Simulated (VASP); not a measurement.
A VASP 6.6.1 single-point calculation on RbCl

INCAR

```
ISMEAR = -1
LCHARG = .FALSE.
EDIFF = 1E-7
PREC = Accurate
NELM = 120
GGA = PE
ENCUT = 200
SIGMA = 0.02
NBANDS = 15
NSW = 0
LWAVE = .FALSE.
LREAL = .FALSE.
LASPH = .TRUE.
IBRION = -1
ISIF = 2
```

KPOINTS

```
KPOINTS created by Atomic Simulation Environment
0
Gamma
8 8 8
0 0 0
```

POSCAR

```
Rb Cl
 1.0000000000000000
    -0.0661162564000000    3.3058128186000002    3.3058128186000002
     3.3058128186000002   -0.0661162564000000    3.3058128186000002
     3.2396965621999998    3.2396965621999998    0.0000000000000000
 Rb  Cl
   1   1
Cartesian
  0.0000000000000000  0.0000000000000000  0.0000000000000000
  3.2396965621999989  3.2396965621999989  3.3058128185999998
```

The recommended PBE PAW datasets give the neutral cell 16 valence electrons.

Command

```
mpirun -np 1 vasp_std
```

OSZICAR

```
N       E                     dE             d eps       ncg     rms          rms(c)
DAV:   1     0.464892704442E+02    0.46489E+02   -0.38736E+03  2905   0.432E+02
DAV:   2    -0.430537111289E+01   -0.50795E+02   -0.47652E+02  3992   0.124E+02
DAV:   3    -0.691056888418E+01   -0.26052E+01   -0.25984E+01  3835   0.277E+01
DAV:   4    -0.696462019920E+01   -0.54051E-01   -0.54046E-01  4097   0.401E+00
DAV:   5    -0.696585893158E+01   -0.12387E-02   -0.12387E-02  4179   0.445E-01    0.767E+00
DAV:   6    -0.665881545188E+01    0.30704E+00   -0.38135E-01  3620   0.303E+00    0.571E+00
DAV:   7    -0.664297459539E+01    0.15841E-01   -0.15309E-01  3823   0.203E+00    0.208E+00
DAV:   8    -0.665073391845E+01   -0.77593E-02   -0.14710E-02  3035   0.698E-01    0.139E-01
DAV:   9    -0.665248655533E+01   -0.17526E-02   -0.16679E-03  3508   0.225E-01    0.164E-01
DAV:  10    -0.665300372918E+01   -0.51717E-03   -0.44128E-04  3039   0.115E-01    0.309E-02
DAV:  11    -0.665303119204E+01   -0.27463E-04   -0.47533E-05  3683   0.386E-02    0.175E-02
DAV:  12    -0.665303819235E+01   -0.70003E-05   -0.17470E-05  3046   0.227E-02    0.317E-03
DAV:  13    -0.665303808521E+01    0.10714E-06   -0.37546E-07  3935   0.417E-03    0.311E-03
DAV:  14    -0.665303809656E+01   -0.11356E-07   -0.26773E-07  3130   0.293E-03
   1 F= -.66530381E+01 E0= -.66530381E+01  d E =-.190196E-12
```

Standard output (part)

```
POSCAR found type information on POSCAR RbCl
 POSCAR found :  2 types and       2 ions
 LDA part: xc-table for (Slater+PW92), standard interpolation
 POSCAR, INCAR and KPOINTS ok, starting setup
 WAVECAR not read
 entering main loop
```

From OUTCAR

```
k-points           NKPTS =     95   k-points in BZ     NKDIM =     95   number of bands    NBANDS=     15

   NELECT =      16.0000    total number of electrons

   dimension x,y,z NGX =    24 NGY =   24 NGZ =   24
   dimension x,y,z NGXF=    48 NGYF=   48 NGZF=   48

  energy-cutoff  :      200.00
  volume of cell :       72.23
      direct lattice vectors                 reciprocal lattice vectors
    -0.066116256  3.305812819  3.305812819    -0.148283071  0.148283071  0.151248733
     3.305812819 -0.066116256  3.305812819     0.148283071 -0.148283071  0.151248733
     3.239696562  3.239696562  0.000000000     0.154335442  0.154335442 -0.151248733

 k-points in reciprocal lattice and weights: KPOINTS created by Atomic Simulation Env
   0.00000000  0.00000000  0.00000000       0.002
   0.12500000  0.00000000  0.00000000       0.008
   0.25000000  0.00000000  0.00000000       0.008
   0.37500000  0.00000000  0.00000000       0.008
   0.50000000  0.00000000  0.00000000       0.004
   0.12500000  0.12500000  0.00000000       0.004
   0.25000000  0.12500000  0.00000000       0.008
   0.37500000  0.12500000  0.00000000       0.008
   ...

 E-fermi :  -1.3915

 k-point     1 :       0.0000    0.0000    0.0000
  band No.  band energies     occupation
      1     -25.8721      2.00000
      2     -14.0003      2.00000
      3      -9.9293      2.00000
      4      -9.9284      2.00000
      5      -9.9264      2.00000
      6      -1.9502      2.00000
      7      -1.9107      2.00000
      8      -1.8833      2.00000
      9       3.0156      0.00000
     10       5.9211      0.00000
     11       6.0796      0.00000
     12       6.2553      0.00000
     13       7.0688      0.00000
     14       7.0762      0.00000
     15      10.1372      0.00000

 k-point     2 :       0.1250    0.0000    0.0000
  band No.  band energies     occupation
      1     -25.8700      2.00000
      2     -14.0094      2.00000
      3      -9.9299      2.00000
      4      -9.9286      2.00000
      5      -9.9239      2.00000
      6      -2.0785      2.00000
      7      -1.9765      2.00000
      8      -1.9283      2.00000
      9       3.3658      0.00000
     10       5.8776      0.00000
     11       6.2245      0.00000
     12       6.4379      0.00000
     13       7.2955      0.00000
     14       7.3084      0.00000
     15      10.7131      0.00000

 k-point     3 :       0.2500    0.0000    0.0000
  band No.  band energies     occupation
      1     -25.8650      2.00000
      2     -14.0310      2.00000
      3      -9.9336      2.00000
      4      -9.9331      2.00000
      5      -9.9111      2.00000
      6      -2.3846      2.00000
      7      -2.0876      2.00000
      8      -2.0305      2.00000
      9       4.2432      0.00000
     10       5.8074      0.00000
     11       6.7435      0.00000
     12       6.9741      0.00000
     13       7.9156      0.00000
     14       7.9434      0.00000
     15      11.5883      0.00000

 ...

  Total       -1.8858087     -1.8858087     -1.8827572      0.0879523     -0.0000000     -0.0000000
  in kB      -41.8328248    -41.8328248    -41.7651335      1.9510431     -0.0000000     -0.0000000
  external PRESSURE =     -41.8102610 kB  Pullay stress =       0.0000000 kB

 POSITION                                       TOTAL-FORCE (eV/Angst)
 -----------------------------------------------------------------------------------
      0.00000      0.00000      0.00000        -0.000000      0.000000      0.000000
      3.23970      3.23970      3.30581         0.000000     -0.000000      0.000000
 -----------------------------------------------------------------------------------
    total drift:                                0.000000     -0.000000     -0.000000

  FREE ENERGIE OF THE ION-ELECTRON SYSTEM (eV)
  ---------------------------------------------------
  free  energy   TOTEN  =        -6.6530380966 eV

  energy  without entropy=       -6.6530380966  energy(sigma->0) =       -6.65303810
```

It converged. Results: gap between bands v and c on the k mesh 4.90 eV; least direct gap on the k mesh 4.90 eV; pressure -4.2 GPa. Band v is the last that the valence electrons fill when counted band by band, and c is the next.

These settings aren't sound, so the numbers aren't properties of the crystal.

On sound settings PBE gives a gap of 4.92 eV on its mesh and a pressure of 0.6 GPa for the intended cell.

The run took about 16 s on one core of a shared host (Intel Xeon Platinum 8488C) and held 0.15 GiB at most.
